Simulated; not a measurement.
Method: DFT PBE, scalar-relativistic, plane waves, PAW. All cells share a 420 eV cutoff and Γ-centred k meshes spaced at most about 0.3 Å⁻¹ (about 0.25 or finer for metals, 2π included). No spin polarisation in the final relaxations.

These are static total energies at zero pressure. All come from trial cells, and lower structures may exist.

Question: Which of these relaxed structures of SbAsN₂ is the lowest in energy?
A.

```xyz
4
Lattice="3.0179 0.0000 0.0000 -1.5089 2.6136 0.0000 0.0000 0.0000 6.8861" Properties=species:S:1:pos:R:3 pbc="T T T"
Sb    0.0000    0.0000    3.4430
As    0.0000    0.0000    0.0000
N     0.0000    1.7424    1.0571
N     1.5089    0.8712    5.8290
```

B.

```xyz
4
Lattice="3.1695 0.0000 0.0000 -1.5847 2.7448 0.0000 0.0000 0.0000 6.7663" Properties=species:S:1:pos:R:3 pbc="T T T"
Sb    0.0000    0.0000    3.3831
As    1.5847    0.9149    0.0000
N     1.5847    0.9149    2.0854
N     1.5847    0.9149    4.6808
```

C.

```xyz
4
Lattice="3.0259 0.0000 0.0000 0.0000 3.0259 0.0000 0.0000 0.0000 6.5378" Properties=species:S:1:pos:R:3 pbc="T T T"
Sb    1.5129    1.5129    3.2689
As    0.0000    0.0000    0.0000
N     1.5129    0.0000    5.4517
N     0.0000    1.5129    1.0861
```

D.

```xyz
4
Lattice="-1.5203 1.5203 6.7947 1.5203 -1.5203 6.7947 1.5203 1.5203 -6.7947" Properties=species:S:1:pos:R:3 pbc="T T T"
Sb    0.0000    1.5203    3.3974
As    0.0000    0.0000    6.7947
N     0.0000    1.5203    5.7318
N     0.0000    1.5203    1.0629
```

Answer: D. It has space group I-4m2 (No. 119); the next, C, with space group P-4m2 (No. 115), lies 72 meV/atom higher. Counting N atoms around As and Sb (those within 1.25 times the shortest such distance or 1.15 times the sum of covalent radii; the shortest distance is added where it is long for a bond), the lowest has Sb 2, As 4 and the next has Sb 4 from 2.7 Å, As 4. The lowest and the next both hold Sb–Sb nets. Even the lowest lies +0.64 eV/atom against the elements.

Spin–orbit coupling, which can matter for Sb, is left out. Cells relaxed within their symmetry can be saddle points. The I-4m2 cell of SbAsN2 came from shaking the P-4m2 one. Some candidate types were left out of the draw beforehand, so a known form may be missing.

Timing: 4 of the runs behind this (PBE cell relaxation; inputs of 4 atoms) took 2.3 to 8 min of wall time each, on one thread of Intel Xeon at 2.7 GHz. Launch command: `dft run input.yaml --threads 1 --pin off --max-ram 2560MiB --backend cpu --events-out ev --progress --plain --runs-dir out`. The hosts were shared, so the times are rough. The program was a development build.
